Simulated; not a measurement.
PtS: single point with PBE

PtS:

```
CELL_PARAMETERS angstrom
3.52876 0.00000 0.00000
-1.76438 3.05600 0.00000
0.00000 0.00000 3.44390
ATOMIC_POSITIONS crystal
Pt 0.00954 0.00370 0.98464
S 0.64947 0.32891 0.50612
```

The cell comes from a database or a generator and needn't be the stable form of this composition.

The cell isn't the ideal one: atoms moved at random, drawn with an rms of 0.05 Å.

```
Program             : unnamed code
Task                : single point
Functional          : PBE
Potentials or basis : built-in PAW
Cutoff              : 420 eV (not typed: the program's choice for these potentials)
k mesh              : 9 × 9 × 8
Occupations         : fermi-dirac, width 0.05 eV
Spin                : no spin polarisation
```

```
Pressure               : -11.4 GPa
Largest force          : 0.418 eV/Å
Band gap on the k mesh : none (metal or under the smearing width)
```

Forces in eV/Å, atoms in the order of the input:
```
Pt   0.339  0.122 -0.211
S   -0.339 -0.122  0.211
```

Stress tensor (GPa, compression positive):
```
-10.19  -1.54  -0.35
 -1.54  -9.47  -0.16
 -0.35  -0.16 -14.59
```

Levels at points of the mesh, in eV from the Fermi level:
```
            k point  band 10  band 11  band 12  band 13  band 14  band 15
 (0.00, 0.00, 0.00)    -2.03    -1.91     0.16     0.51     0.64     7.46
(0.00, 0.00, -0.50)    -2.70    -1.48    -0.10     0.56     5.36     5.57
```

Run time: 7.6 s on 2 threads of Arm Neoverse V1 (shared host), peak memory 0.49 GiB.

The run has no spin-orbit coupling, so splittings on Pt are missing.
